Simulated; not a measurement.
## Calculated gradients around a point defect for SiC with yttrium replacing C

Defect: yttrium replacing C, cell charge -1, 54 atoms; a supercell of SiC (zinc blende type, F-43m) built from a structure deposited in the COD, with the ions relaxed around the defect (PBE).

Space group F-43m (No. 216); a = 13.0740 Å.

| site | Wyckoff | site symmetry | x | y | z |
| --- | --- | --- | --- | --- | --- |
| Si1 | 16e | .3m | 0.3832 | 0.1168 | 0.3832 |
| Si3 | 24g | 2.mm | 0.7500 | 0.0862 | 0.7500 |
| Si5 | 48h | ..m | 0.7509 | 0.9166 | 0.5834 |
| Si14 | 4d | -43m | 0.7500 | 0.7500 | 0.7500 |
| Si18 | 16e | .3m | 0.0830 | 0.5830 | 0.9170 |
| Y | 4a | -43m | 0.5000 | 0.0000 | 0.5000 |
| C29 | 48h | ..m | 0.6679 | 0.9958 | 0.6679 |
| C32 | 16e | .3m | 0.8333 | 0.8333 | 0.6667 |
| C36 | 16e | .3m | 0.1645 | 0.6645 | 0.8355 |
| C42 | 24f | 2.mm | 0.0000 | 0.6665 | 0.0000 |

One atom of each set is listed; the run and its k-mesh use a cell of 54 atoms with edges of 9.24, 9.24, 9.24 Å.

All values are calculated (DFT, r2SCAN, plane waves and PAW, scalar-relativistic, 500 eV cutoff, Γ-centred 3×3×3 k-points, Fermi–Dirac smearing 0.01 eV, cell charge -1), not measured.

V_zz is the principal component of the electric field gradient with the largest magnitude, and η = (V_xx − V_yy)/V_zz.

**Question.** List the sites by distance from the defect with their parameters.

**Answer.** The run is not spin-polarised.

| site | atoms alike | distance (Å) | to the next image (Å) | V_zz (10²¹ V/m²) | η |
| --- | --- | --- | --- | --- | --- |
| Y | 1 | 0.00 | 9.24 | 0.00 | – |
| Si1 | 4 | 2.65 | 7.25 | -5.94 | 0.00 |
| C29 | 12 | 3.11 | 6.14 | 0.89 | 0.47 |
| Si5 | 12 | 3.62 | 6.44 | -0.41 | 0.54 |
| C42 | 6 | 4.36 | 6.89 | -0.22 | 0.02 |
| Si3 | 6 | 4.76 | 4.76 | 2.10 | 0.46 |
| C32 | 4 | 5.34 | 5.34 | 0.092 | 0.00 |
| C36 | 4 | 5.34 | 5.34 | -0.41 | 0.00 |
| Si14 | 1 | 5.66 | 5.66 | 0.00 | – |
| Si18 | 4 | 5.66 | 5.66 | -0.71 | 0.00 |

In the pure host every site is cubic and has no gradient, so all of these come from the defect and its images.

The impurity has 4 Si at 2.65 Å, 12 C at 3.11 Å.

The defect repeats with the cell of 54 atoms, so it feels its images. Si3, C32, C36, Si14 and Si18 lie about as near to a second image as to the first, so V_zz and η there (zeros too) aren't those beside a lone defect. The relaxation keeps the site symmetry -43m of the start, so the impurity can't leave its site; a start off the site could end lower. A uniform background compensates the cell's charge. With a gap of 0.7 eV on this mesh, small gradients can still move by 0.1 × 10²¹ V/m² or more as the k-mesh gets denser. The cell keeps the host's lattice, and with the defect in it the r2SCAN pressure is 6 GPa (in a charged cell this depends on the convention for the mean potential).

Time and hardware: the run behind this (54 atoms in its input) took 91 s on one thread of Intel Xeon 6975P-C (Granite Rapids), with a peak memory of 2.3 GiB. Launch command: `dft run input.yaml --threads 1 --pin off --max-ram 3072MiB --backend cpu --events-out ev --progress --plain --runs-dir out`. The machine was shared with other jobs. The program was a development build.
